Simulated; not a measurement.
## ZrAs (WC-type structure)

The computed numbers are results of PBE, scalar-relativistic (no spin polarisation) in a plane-wave PAW code at 420 eV, Γ-centred 10×10×10 mesh, 0.05 eV Gaussian smearing; PAW files: the program's generated set soft_2.

```
Zr As
1.0
     3.68483    0.00000    0.00000
    -1.84242    3.19116    0.00000
     0.00000    0.00000    3.53572
Zr As
1 1
Direct
  0.00000 0.00000 0.00000
  0.66667 0.33333 0.50000
```

This is a trial structure; measured cells of the compound in the Crystallography Open Database are in space group P63/mmc.

The geometry was relaxed with PBE and stays fixed; the gap of the first row includes a band path, the others are on their meshes. A negative pressure means that the level wants a smaller cell.

| level | k-mesh | gap (eV) | P (GPa) | rough cost (core-min) |
| --- | --- | --- | --- | --- |
| PBE | 10×10×10 | metal | 0.0 | – |
| r²SCAN | 10×10×10, 500 eV | metal | -0.5 | 0.27 |
| LDA | 10×10×10 | metal | -6.7 | 0.1 |
| PBEsol | 10×10×10 | metal | -4.1 | 0.1 |

Task: Give the gap and the pressure for PBE with spin–orbit coupling (10×10×10).

Result: Gap zero (metallic), pressure 0.0 GPa; cost of the order of 40 core-seconds.

**Why the levels differ.**

To first order a pressure P at this geometry moves the equilibrium volume by ΔV/V ≈ P/B0, with B0 = 110 GPa from PBE's equation of state: r²SCAN −0.51/109.9 = −0.5 %, about 20.7 Å³/atom; PBEsol −4.11/109.9 = −3.7 %, about 20.0 Å³/atom; LDA −6.66/109.9 = −6.1 %, about 19.5 Å³/atom (from 20.79). These are estimates, not relaxations, and those over 6 % overshoot where the cell shrinks, since it stiffens.

The pressures rise from LDA over PBEsol to PBE. The gradient terms favour an uneven density and so weaken the binding; PBEsol's are smaller than PBE's, and LDA has none.

The cell is a metal with an odd number of electrons, and spin polarisation wasn't tried.

Pressures are a third of the stress tensor's trace; costs are rough, on shared cores (Arm Neoverse V2).
